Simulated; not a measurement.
An input:

```yaml
crystal:
  lattice:
    - [14.0, 0.0, 0.0]
    - [0.0, 14.4, 0.0]
    - [0.0, 0.0, 14.8]
  atoms:
    - { symbol: Bi, position: [0.5, 0.5, 0.5], spin: 3.0 }
  symmetry: { detect: false, time_reversal: true }
hamiltonian:
  xc: pbe
  pseudopotentials:
    kind: paw
    paw:
      Bi: "pseudopotentials/Bi.paw"
basis:
  ecutwfc: 420
  fft_grid_basis: typed
kpoints:
  mp_grid: { grid: [1, 1, 1], shift: [0, 0, 0] }
magnetization:
  spin_polarized: true
scf:
  occupations: { method: fermi_dirac, width: 0.01 }
```

Terminal output

```
Engine: dft, x86_64-unknown-linux-gnu
Pseudopotentials: kind: paw
Pseudopotential: Bi, paw, valence charge 15, recommended cutoff 420 eV (normal) 
Functional definition: PBE
  parameter kappa = 0.804
  parameter beta = 0.06672455060314922
  exchange = pbe_x(kappa = kappa, mu = beta*pi^2/3)
  correlation = pbe_c(beta = beta)
Crystal: 1 atoms, lattice volume = 2983.680 Å³
Basis set: ecut = 420 eV, 58327 PW (Γ)
Bands: 13, of which v1, the nominal top of the filled ones, is band 8 counted from 1 (7 counted from 0)
Symmetry: 1 space group operations
k-points: 1
Non-local potential: Bi, projectors of the file, l = 0: 2, l = 1: 2, l = 2: 2, l = 3: 2
PAW form: soft (Blöchl's): semilocal exchange-correlation on the pseudo side does not see the compensation charge
PAW one-centre angular grid: Bi, 590 points (default); XC on 64 Gauss nodes
Initial density: superposition of atomic densities (neutral atoms: chi_scale 0, normalization atom)
Starting moments: Σ|m| = 3 μB on 1 of 1 site
Initial wavefunctions: pseudopotential atomic-orbital guess
Functional: x = pbe(κ = 0.804, μ = 0.2195149727645171), c = pbe(β = 0.06672455060314922)
iter 1 solved again at ethr=2.70e-5 eV; its pass at ethr=3.10e-3 eV (dr2=4.05e-3 eV) is discarded
SCF iter   1: F=—  HF=-12392.812691 eV  |F-HF|=—  |Δ(HF+E_count)|=         —  Δρ=1.04e-2 (↑1.04e-2 ↓1.04e-2)  dr2=5.36e-3  dr2_m=2.96e0  M=3.000 μB ∫|m|=3.000 μB  β_m=0.30  ethr=2.70e-5  ⟨swp⟩=4.5  Hψ=280  notcnv=0
eigensolver tolerance schedule calibrated: the retry pair's looser diagonalisation under-reported the residual by θ = 0.24 (0.12/decade); ethr = c·dr2/N_el runs at the constant in force after the calibration composes with the one it found (an armed cap, an earlier calibration), c = 7.1e-2
spin=Collinear: Resta preconditioning applied to the charge; magnetization (m = ρ↑ − ρ↓) channel mixes plain (no charge-response kernel on spin).
SCF iter   2: F=—  HF=-12393.405784 eV  |F-HF|=—  |Δ(HF+E_count)|=   5.93e-1  Δρ=7.43e-3 (↑7.43e-3 ↓7.41e-3)  dr2=1.60e-3  dr2_m=1.51e0  M=3.000 μB ∫|m|=3.000 μB  β_m=0.30  ethr=2.54e-5  ⟨swp⟩=5.0  Hψ=72  notcnv=0
spin-set hold released at iteration 2 (site moments show no strong build): the magnetisation degrees of freedom join the quasi-Newton model from the next iteration; the mixer history was kept
SCF iter   3: F=—  HF=-12393.707686 eV  |F-HF|=—  |Δ(HF+E_count)|=   3.02e-1  Δρ=5.32e-3 (↑5.32e-3 ↓5.28e-3)  dr2=1.51e-4  dr2_m=7.67e-1  M=3.000 μB ∫|m|=3.000 μB  β_m=0.06  ethr=7.61e-6  ⟨swp⟩=6.0  Hψ=81  notcnv=0
SCF iter   4: F=—  HF=-12393.818095 eV  |F-HF|=—  |Δ(HF+E_count)|=   1.10e-1  Δρ=4.28e-3 (↑4.28e-3 ↓4.24e-3)  dr2=1.29e-4  dr2_m=4.97e-1  M=3.000 μB ∫|m|=3.000 μB  β_m=0.31  ethr=7.18e-7  ⟨swp⟩=5.5  Hψ=81  notcnv=0
SCF iter   5: F=—  HF=-12394.012350 eV  |F-HF|=—  |Δ(HF+E_count)|=   1.94e-1  Δρ=8.84e-4 (↑8.84e-4 ↓8.67e-4)  dr2=8.81e-5  dr2_m=2.09e-2  M=3.000 μB ∫|m|=3.000 μB  β_m=0.59  ethr=6.13e-7  ⟨swp⟩=7.0  Hψ=113  notcnv=0  defer=2
SCF iter   6: F=—  HF=-12394.021791 eV  |F-HF|=—  |Δ(HF+E_count)|=   9.44e-3  Δρ=2.59e-5 (↑2.59e-5 ↓1.37e-5)  dr2=1.89e-5  dr2_m=7.38e-6  M=3.000 μB ∫|m|=3.000 μB  β_m=0.79  ethr=4.18e-7  ⟨swp⟩=6.0  Hψ=90  notcnv=0  defer=3
SCF iter   7: F=—  HF=-12394.021825 eV  |F-HF|=—  |Δ(HF+E_count)|=   3.37e-5  Δρ=7.36e-6 (↑7.36e-6 ↓3.55e-6)  dr2=5.53e-6  dr2_m=1.91e-7  M=3.000 μB ∫|m|=3.000 μB  β_m=0.72  ethr=8.99e-8  ⟨swp⟩=4.5  Hψ=59  notcnv=0  defer=3
SCF iter   8: F=—  HF=-12394.021823 eV  |F-HF|=—  |Δ(HF+E_count)|=   2.19e-6  Δρ=1.41e-6 (↑1.41e-6 ↓6.42e-7)  dr2=4.67e-8  dr2_m=9.82e-9  M=3.000 μB ∫|m|=3.000 μB  β_m=0.69  ethr=4.75e-10  ⟨swp⟩=2.0  Hψ=76  notcnv=0
SCF iter   9: F=—  HF=-12394.021823 eV  |F-HF|=—  |Δ(HF+E_count)|=   1.08e-7  Δρ=4.36e-7 (↑4.36e-7 ↓1.06e-7)  dr2=3.08e-9  dr2_m=1.78e-9  M=3.000 μB ∫|m|=3.000 μB  β_m=0.82  ethr=2.22e-10  ⟨swp⟩=3.0  Hψ=54  notcnv=0
SCF iter  10: F=-12394.021823 eV  HF=-12394.021823 eV  |F-HF|=7.99e-10  |Δ(HF+E_count)|=   2.47e-8  Δρ=8.73e-8 (↑8.73e-8 ↓2.53e-8)  dr2=2.08e-10  dr2_m=6.46e-11  M=3.000 μB ∫|m|=3.000 μB  ethr=1.46e-11  ⟨swp⟩=3.0  Hψ=54  notcnv=0
SCF 1 converged in 10 iterations: F = -12394.021823 eV  dr2 = 2.08e-10
iteration 10: the least curvature of the free energy that was read at this close is 0.824 (0.980 in the run's own bands): not negative
SCF converged after 10 iterations
Magnetization: 3.0000 μB (9.0000 up, 6.0000 down)
Absolute magnetization: 3.0233 μB (∫|ρ↑−ρ↓|, with the PAW one-centre terms)
Spin contamination: 0.0014 ħ² per cell (⟨S²⟩ above its minimum at these occupations)
Per-site moments (μB) at R_I (Å): [(2.999945431271785, 5.775)]
Free energy (F): -12394.021823 eV
Harris-Foulkes:  -12394.021823 eV  (|F-HF|=7.99e-10)
Internal energy: -12394.021823 eV  (E = F + TS)
E sigma→0 (E₀):  -12394.021823 eV
Fermi energy:    -4.099682 eV
--- Per-component energies (eV) ---
  E_band       = -309.506228
  E_kinetic    = 301.630077
  E_local      = -3503.931056  (includes V_loc(G=0)·N_el)
  E_nonlocal   = 559.117192
  E_hartree    = 1380.720800
  E_xc         = -149.389008
  E_vxc        = -141.614540  (∫ρ·V_xc dr)
  E_paw        = -10663.149589  (= ΣΔE_a)
  E_vpaw       = -286.149406  (= ΣTr[D̂ρ^β])
  E_aug_tail   = -0.000435  (compensation charges beyond the density's cutoff)
  E_ewald      = -319.019804
  E_smearing   = -0.000000  (= −TS)
  E_closure    = -0.000000  (closes the sum)
  Σ components = -12394.021823   (vs F -12394.021823, Δ=0.00e0)
--- Band table (eV) ---
  k-point 0 ↑: bands = ["-26.8028", "-26.8028", "-26.8028", "-26.8028", "-26.8028", "-14.7778", "-5.0091", "-5.0091", "-5.0091", "-0.6573", "0.3829", "0.4355", "0.4645"]
  k-point 0 ↓: bands = ["-26.4922", "-26.4922", "-26.4922", "-26.4922", "-26.4922", "-13.2259", "-3.1904", "-3.1903", "-3.1901", "0.0742", "0.7333", "0.8290", "0.8500"]
```

Command:

```sh
dft run input.yaml --threads 4 --pin off --max-ram 10240MiB --backend cpu --events-out ev --progress --plain --runs-dir out
```

On 4 threads of Intel(R) Xeon(R) Platinum 8259CL CPU @ 2.50GHz (Skylake/Cascade Lake) (shared host) this took about 64 s of wall time and 140 s of CPU time.
